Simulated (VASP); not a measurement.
# BaF2 (Fm-3m) in VASP: band structure with PBE

Aim: the band structure of BaF2 with PBE.

Everything below comes from runs of VASP 6.6.1. Logs are shortened: lines on timing, memory, paths and dates and some standing lists are left out, and cuts for length are marked.

## (1) The crystal as given

The structure is cubic, space group Fm-3m (No. 225). Conventional cell: a = 6.278 Å, b = 6.278 Å, c = 6.278 Å, α = 90.00°, β = 90.00°, γ = 90.00°. Ba (site symmetry m-3m) has 8 F at 2.72 Å as nearest neighbours. F (site symmetry -43m) has 4 Ba at 2.72 Å as nearest neighbours.

The cell was built by a generator and needn't be a form met in nature.

## (2) Band structure, PBE

INCAR reads:

```
ALGO = Normal ; EDIFF = 1E-6
ENCUT = 700 ; GGA = PE
ISIF = 2 ; ISMEAR = 0
LASPH = T ; LCHARG = F
LREAL = F ; LWAVE = F
NELM = 60 ; PREC = Accurate
SIGMA = 0.02
```

KPOINTS reads:

```
k-points
0
Gamma
  8 8 8
```

POSCAR reads:

```
BaF2                                    
1.0
    0.0000000000      3.1387624347      3.1387624347
    3.1387624347     -0.0000000000      3.1387624347
    3.1387624347      3.1387624347     -0.0000000000
  Ba              F             
     1     2
Direct
     0.0000000000000000    0.0000000000000000    0.0000000000000000
     0.2500000000000000    0.2500000000000000    0.2500000000000000
     0.7500000000000000    0.7500000000000000    0.7500000000000000
```

KPOINTS_OPT reads:

```
path GXWKGLUWLK,UX
15
line-mode
reciprocal
 0.0000000000  0.0000000000  0.0000000000  G
 0.5000000000  0.0000000000  0.5000000000  X

 0.5000000000  0.0000000000  0.5000000000  X
 0.5000000000  0.2500000000  0.7500000000  W

 0.5000000000  0.2500000000  0.7500000000  W
 0.3750000000  0.3750000000  0.7500000000  K

 0.3750000000  0.3750000000  0.7500000000  K
 0.0000000000  0.0000000000  0.0000000000  G

 0.0000000000  0.0000000000  0.0000000000  G
 0.5000000000  0.5000000000  0.5000000000  L

 0.5000000000  0.5000000000  0.5000000000  L
 0.6250000000  0.2500000000  0.6250000000  U

 0.6250000000  0.2500000000  0.6250000000  U
 0.5000000000  0.2500000000  0.7500000000  W

 0.5000000000  0.2500000000  0.7500000000  W
 0.5000000000  0.5000000000  0.5000000000  L

 0.5000000000  0.5000000000  0.5000000000  L
 0.3750000000  0.3750000000  0.7500000000  K

 0.6250000000  0.2500000000  0.6250000000  U
 0.5000000000  0.0000000000  0.5000000000  X
```

Potentials or basis: VASP PAW PBE potentials, release 64 (Ba_sv, F).

On the command line:

```
> cat potpaw_PBE.64/Ba_sv/POTCAR potpaw_PBE.64/F/POTCAR > POTCAR
> mpirun -np 1 vasp_std > vasp.out
```

OUTCAR:

```text
EDIFF = 1E-6
   ENCUT = 700
   GGA = PE
   ISIF = 2
   ISMEAR = 0
   LASPH = T
   LREAL = F
   NELM = 60
   PREC = Accurate

 ion  position               nearest neighbor table
   1  0.000  0.000  0.000-   3 2.72   3 2.72   3 2.72   2 2.72   2 2.72   2 2.72   3 2.72   2 2.72

   2  0.250  0.250  0.250-   1 2.72   1 2.72   1 2.72   1 2.72
   3  0.750  0.750  0.750-   1 2.72   1 2.72   1 2.72   1 2.72

  LATTYP: Found a face centered cubic cell.
 ALAT       =     6.2775248694

  Lattice vectors:

 A1 = (   0.0000000000,   3.1387624347,   3.1387624347)
 A2 = (   3.1387624347,   0.0000000000,   3.1387624347)
 A3 = (   3.1387624347,   3.1387624347,   0.0000000000)

Analysis of symmetry for initial positions (statically):
=====================================================================
 Subroutine PRICEL returns:
 Original cell was already a primitive cell.

 Routine SETGRP: Setting up the symmetry group for a
 face centered cubic supercell.

 Subroutine GETGRP returns: Found 48 space group operations
 (whereof 48 operations were pure point group operations)
 out of a pool of 48 trial point group operations.

The static configuration has the point symmetry O_h .

Analysis of symmetry for dynamics (positions and initial velocities):
=====================================================================
 Subroutine PRICEL returns:
 Original cell was already a primitive cell.

 Routine SETGRP: Setting up the symmetry group for a
 face centered cubic supercell.

 Subroutine GETGRP returns: Found 48 space group operations
 (whereof 48 operations were pure point group operations)
 out of a pool of 48 trial point group operations.

The dynamic configuration has the point symmetry O_h .

 Subroutine INISYM returns: Found 48 space group operations
 (whereof 48 operations are pure point group operations),
 and found     1 'primitive' translations

----------------------------------------------------------------------------------------

                                     Primitive cell

  volume of cell :      61.8451

  direct lattice vectors                    reciprocal lattice vectors
     0.000000000  3.138762435  3.138762435    -0.159298453  0.159298453  0.159298453
     3.138762435  0.000000000  3.138762435     0.159298453 -0.159298453  0.159298453
     3.138762435  3.138762435  0.000000000     0.159298453  0.159298453 -0.159298453

  length of vectors
     4.438880404  4.438880404  4.438880404     0.275913014  0.275913014  0.275913014

  position of ions in fractional coordinates (direct lattice)
     0.000000000  0.000000000  0.000000000
     0.250000000  0.250000000  0.250000000
     0.750000000  0.750000000  0.750000000

  ion indices of the primitive-cell ions
   primitive index   ion index
                 1           1
                 2           2
                 3           3

----------------------------------------------------------------------------------------

 KPOINTS: k-points

Automatic generation of k-mesh.
 Grid dimensions read from file:
 generate k-points for:    8    8    8

 Generating k-lattice:

  Cartesian coordinates                     Fractional coordinates (reciprocal lattice)
    -0.019912307  0.019912307  0.019912307     0.125000000  0.000000000  0.000000000
     0.019912307 -0.019912307  0.019912307     0.000000000  0.125000000  0.000000000
     0.019912307  0.019912307 -0.019912307     0.000000000  0.000000000  0.125000000

  Length of vectors
     0.034489127  0.034489127  0.034489127

  Shift w.r.t. Gamma in fractional coordinates (k-lattice)
     0.000000000  0.000000000  0.000000000

 Subroutine IBZKPT returns following result:
 ===========================================

 Found     29 irreducible k-points:

 Following reciprocal coordinates:
            Coordinates               Weight
  0.000000  0.000000  0.000000      1.000000
  0.125000  0.000000  0.000000      8.000000
  0.250000  0.000000  0.000000      8.000000
  0.375000  0.000000  0.000000      8.000000
  0.500000  0.000000  0.000000      4.000000
  0.125000  0.125000  0.000000      6.000000
[... 16 lines left out ...]
  0.500000  0.250000  0.125000     48.000000
 -0.375000  0.250000  0.125000     24.000000
 [... further k-points ...]
   k-points           NKPTS =     29   k-points in BZ     NKDIM =     29   number of bands    NBANDS=     16
   number of dos      NEDOS =    301   number of ions     NIONS =      3
   total plane-waves  NPLWV =  64000
   dimension x,y,z NGX =    40 NGY =   40 NGZ =   40
   dimension x,y,z NGXF=    80 NGYF=   80 NGZF=   80
   ions per type =               1   2
   NGX,Y,Z   is equivalent  to a cutoff of  14.98, 14.98, 14.98 a.u.
   NGXF,Y,Z  is equivalent  to a cutoff of  29.96, 29.96, 29.96 a.u.
 SYSTEM =  unknown system
   PREC   = accura    normal or accurate (medium, high low for compatibility)
   ISTART =      0    job   : 0-new  1-cont  2-samecut
   ICHARG =      2    charge: 1-file 2-atom 10-const
   ISPIN  =      1    spin polarized calculation?
   LNONCOLLINEAR =      F non collinear calculations
   LSORBIT =      F    spin-orbit coupling
   LASPH  =      T    aspherical Exc in radial PAW
   ENCUT  =  700.0 eV  51.45 Ry    7.17 a.u.   9.58  9.58  9.58*2*pi/ulx,y,z
   NELM   =     60;   NELMIN=  2; NELMDL= -5     # of ELM steps
   EDIFF  = 0.1E-05   stopping-criterion for ELM
   LREAL  =      F    real-space projection
   EDIFFG = 0.1E-04   stopping-criterion for IOM
   NSW    =      0    number of steps for IOM
   IBRION =     -1    ionic relax: 0-MD 1-quasi-New 2-CG
   NFREE  =      0    steps in history (QN), initial steepest desc. (CG)
   ISIF   =      2    stress and relaxation
   ISYM   =      2    0-nonsym 1-usesym 2-fastsym
   POTIM  = 0.5000    time-step for ionic-motion
   TEBEG  =    0.0;   TEEND  =   0.0 temperature during run
   PSTRESS=    0.0 pullay stress
   NELECT =      24.0000    total number of electrons
   NUPDOWN=      -1.0000    fix difference up-down
   EMIN   =  10.00;   EMAX   =-10.00  energy-range for DOS
   EFERMI =   0.00;   METHOD = LEGACY
   ISMEAR =     0;   SIGMA  =   0.02  broadening in eV -4-tet -1-fermi 0-gaus
   EFERMI_NEDOS =   21; number of points for ismear=-14 and -15
   IALGO  =     38    algorithm
   IMIX   =      4    mixing-type and parameters
     AMIX     =   0.40;   BMIX     =  1.00
     AMIX_MAG =   1.60;   BMIX_MAG =  1.00
  volume/ion in A,a.u.               =      20.62       139.12
  Fermi-wavevector in a.u.,A,eV,Ry     =   1.194108  2.256536 19.400452  1.425893
  Thomas-Fermi vector in A             =   2.330106
   LORBIT       =      0    0 simple, 1 ext, 2 COOP (PROOUT), +10 PAW based schemes
   GGA     = PE    functional components
   LHFCALC =     F    Hartree Fock is set to
   AEXX    =    0.0000 exact exchange contribution
   IVDW    =     0    specifies the selected vdW correction
   LEPSILON=     F    determine dielectric tensor
   LRPA    =     F    only Hartree local field effects (RPA)
 non-spin polarized calculation
 Gauss-broadening in eV      SIGMA  =   0.02
  energy-cutoff  :      700.00
  volume of cell :       61.85
 maximum number of plane-waves:      2640
 NGX is ok and might be reduce to    40
   NGX = 19   NGY = 19   NGZ = 19

 number of electron      23.9999995 magnetization

 Free energy of the ion-electron system (eV)
  ---------------------------------------------------
  ext. energy  EPLUGINS =         0.00000000
  ---------------------------------------------------
  free energy    TOTEN  =       -17.13752801 eV

  energy without entropy =      -17.13752801  energy(sigma->0) =      -17.13752801

 E-fermi :  -2.0876     XC(G=0):  -8.5309

 val. band max:       -2.2236005545   @ k =  -0.2500   0.2500   0.0000
 cond. band min:       4.3833872492   @ k =   0.0000   0.0000   0.0000
 fundamental gap:      6.6069878037
 Fermi energy:        -2.0876439764

 k-point     1 :       0.0000    0.0000    0.0000
  band No.  band energies     occupation
      1     -25.4222      2.00000
      2     -21.0961      2.00000
      3     -21.0911      2.00000
      4     -10.3084      2.00000
      5     -10.3084      2.00000
      6     -10.3084      2.00000
[... 8 lines left out ...]
     15       6.8213      0.00000
     16       8.8709      0.00000

 k-point     2 :       0.1250    0.0000    0.0000
  band No.  band energies     occupation
      1     -25.3986      2.00000
      2     -21.1218      2.00000
      3     -21.1081      2.00000
      4     -10.3328      2.00000
      5     -10.3290      2.00000
      6     -10.3290      2.00000
[... 8 lines left out ...]
     15       6.8104      0.00000
     16       8.6908      0.00000

 k-point     3 :       0.2500    0.0000    0.0000
  band No.  band energies     occupation
      1     -25.3400      2.00000
      2     -21.1981      2.00000
      3     -21.1369      2.00000
      4     -10.3863      2.00000
      5     -10.3776      2.00000
      6     -10.3776      2.00000
[... 8 lines left out ...]
     15       6.7968      0.00000
     16       8.2958      0.00000

 k-point     4 :       0.3750    0.0000    0.0000
  band No.  band energies     occupation
      1     -25.2791      2.00000
      2     -21.2780      2.00000
      3     -21.1649      2.00000
      4     -10.4333      2.00000
      5     -10.4247      2.00000
      6     -10.4247      2.00000
[... 8 lines left out ...]
     15       6.7982      0.00000
     16       7.8084      0.00000

 k-point     5 :       0.5000    0.0000    0.0000
  band No.  band energies     occupation
      1     -25.2530      2.00000
      2     -21.3122      2.00000
      3     -21.1763      2.00000
      4     -10.4511      2.00000
      5     -10.4438      2.00000
      6     -10.4438      2.00000
[... 8 lines left out ...]
     15       6.8027      0.00000
     16       7.4185      0.00000

 k-point     6 :       0.1250    0.1250    0.0000
  band No.  band energies     occupation
      1     -25.3907      2.00000
      2     -21.1315      2.00000
      3     -21.1126      2.00000
      4     -10.3605      2.00000
      5     -10.3605      2.00000
      6     -10.2914      2.00000
[... 8 lines left out ...]
     15       6.9785      0.00000
     16       8.5447      0.00000
[... 267 lines left out ...]
 k-point    21 :       0.5000    0.5000    0.0000
  band No.  band energies     occupation
      1     -25.1944      2.00000
      2     -21.3793      2.00000
      3     -21.2072      2.00000
      4     -10.6433      2.00000
      5     -10.6433      2.00000
      6     -10.1780      2.00000
[... 8 lines left out ...]
     15       8.2165      0.00000
     16       9.4272      0.00000

 k-point    22 :       0.3750    0.2500    0.1250
  band No.  band energies     occupation
      1     -25.2952      2.00000
      2     -21.2406      2.00000
      3     -21.1735      2.00000
      4     -10.4752      2.00000
      5     -10.4678      2.00000
      6     -10.3079      2.00000
[... 8 lines left out ...]
     15       7.1937      0.00000
     16       7.7909      0.00000

 k-point    23 :       0.5000    0.2500    0.1250
  band No.  band energies     occupation
      1     -25.2452      2.00000
      2     -21.2856      2.00000
      3     -21.2161      2.00000
      4     -10.5311      2.00000
      5     -10.4713      2.00000
      6     -10.3614      2.00000
[... 8 lines left out ...]
     15       7.1681      0.00000
     16       7.6964      0.00000

 k-point    24 :      -0.3750    0.2500    0.1250
  band No.  band energies     occupation
      1     -25.2240      2.00000
      2     -21.3034      2.00000
      3     -21.2352      2.00000
      4     -10.5536      2.00000
      5     -10.4289      2.00000
      6     -10.4268      2.00000
[... 8 lines left out ...]
     15       7.1035      0.00000
     16       7.8198      0.00000

 [... further k-points ...]

------------------------ aborting loop because EDIFF is reached ----------------------------------------

  FORCE on cell =-STRESS in cart. coord.  units (eV):
  Direction    XX          YY          ZZ          XY          YZ          ZX
  --------------------------------------------------------------------------------------
  -------------------------------------------------------------------------------------
  Total        0.0137433      0.0137433      0.0137433      0.0000000     -0.0000000     -0.0000000
  in kB        0.3560372      0.3560372      0.3560372      0.0000000     -0.0000000     -0.0000000
  external PRESSURE =       0.3560372 kB  Pullay stress =       0.0000000 kB

 VOLUME and BASIS-vectors are now :
 -----------------------------------------------------------------------------
  energy-cutoff  :      700.00
  volume of cell :       61.85
      direct lattice vectors                 reciprocal lattice vectors
     0.000000000  3.138762435  3.138762435    -0.159298453  0.159298453  0.159298453
     3.138762435  0.000000000  3.138762435     0.159298453 -0.159298453  0.159298453
     3.138762435  3.138762435  0.000000000     0.159298453  0.159298453 -0.159298453

 POSITION                                       TOTAL-FORCE (eV/Angst)
 -----------------------------------------------------------------------------------
      0.00000      0.00000      0.00000         0.000000      0.000000      0.000000
      1.56938      1.56938      1.56938        -0.000000      0.000000     -0.000000
      4.70814      4.70814      4.70814         0.000000     -0.000000      0.000000
 -----------------------------------------------------------------------------------
    total drift:                                0.000000     -0.000000      0.000000

  FREE ENERGIE OF THE ION-ELECTRON SYSTEM (eV)
  ---------------------------------------------------
  free  energy   TOTEN  =       -17.1375280079 eV

  energy  without entropy=      -17.1375280079  energy(sigma->0) =      -17.13752801
```

It took 3.5 min on 1 thread of Intel Xeon Platinum 8259CL at 2.50GHz (Skylake/Cascade Lake), shared host; peak memory 0.26 GiB.

What came out:

| Quantity | Value |
| --- | --- |
| Free energy | -17.1375 eV |
| Pressure | 0.0 GPa |
| Band gap on the k mesh | 6.61 eV, indirect (least direct gap 6.67 eV) |
| Band gap along the path | 6.60 eV, indirect (least direct gap 6.67 eV) |

Levels at the corners of the path, in eV from the valence-band top:
| point | band 8 | band 9 | band 10 | band 11 | band 12 | band 13 | band 14 | band 15 | band 16 |
| --- | --- | --- | --- | --- | --- | --- | --- | --- | --- |
| Γ | -1.39 | -1.39 | -0.06 | -0.06 | -0.06 | 6.60 | 9.04 | 9.04 | 11.09 |
| X | -0.35 | -0.35 | -0.31 | -0.31 | -0.10 | 7.17 | 8.81 | 10.44 | 11.65 |
| X | -0.35 | -0.35 | -0.31 | -0.31 | -0.10 | 7.17 | 8.81 | 10.44 | 11.65 |
| W | -0.62 | -0.34 | -0.34 | -0.27 | -0.15 | 7.48 | 9.61 | 9.65 | 9.65 |
| W | -0.62 | -0.34 | -0.34 | -0.27 | -0.15 | 7.48 | 9.61 | 9.65 | 9.65 |
| K | -0.54 | -0.48 | -0.36 | -0.16 | -0.15 | 7.46 | 9.16 | 9.74 | 10.39 |
| K | -0.54 | -0.48 | -0.36 | -0.16 | -0.15 | 7.46 | 9.16 | 9.74 | 10.39 |
| Γ | -1.39 | -1.39 | -0.06 | -0.06 | -0.06 | 6.60 | 9.04 | 9.04 | 11.09 |
| Γ | -1.39 | -1.39 | -0.06 | -0.06 | -0.06 | 6.60 | 9.04 | 9.04 | 11.09 |
| L | -1.00 | -0.63 | -0.35 | -0.17 | -0.17 | 8.88 | 9.02 | 9.02 | 9.64 |
| L | -1.00 | -0.63 | -0.35 | -0.17 | -0.17 | 8.88 | 9.02 | 9.02 | 9.64 |
| U | -0.54 | -0.48 | -0.36 | -0.16 | -0.15 | 7.46 | 9.16 | 9.74 | 10.39 |
| U | -0.54 | -0.48 | -0.36 | -0.16 | -0.15 | 7.46 | 9.16 | 9.74 | 10.39 |
| W | -0.62 | -0.34 | -0.34 | -0.27 | -0.15 | 7.48 | 9.61 | 9.65 | 9.65 |
| W | -0.62 | -0.34 | -0.34 | -0.27 | -0.15 | 7.48 | 9.61 | 9.65 | 9.65 |
| L | -1.00 | -0.63 | -0.35 | -0.17 | -0.17 | 8.88 | 9.02 | 9.02 | 9.64 |
| L | -1.00 | -0.63 | -0.35 | -0.17 | -0.17 | 8.88 | 9.02 | 9.02 | 9.64 |
| K | -0.54 | -0.48 | -0.36 | -0.16 | -0.15 | 7.46 | 9.16 | 9.74 | 10.39 |
| U | -0.54 | -0.48 | -0.36 | -0.16 | -0.15 | 7.46 | 9.16 | 9.74 | 10.39 |
| X | -0.35 | -0.35 | -0.31 | -0.31 | -0.10 | 7.17 | 8.81 | 10.44 | 11.65 |

Caveat: spin-orbit coupling is left out, which moves the levels of the heavy elements. PBE gaps usually lie below the measured ones, often by a third to a half.
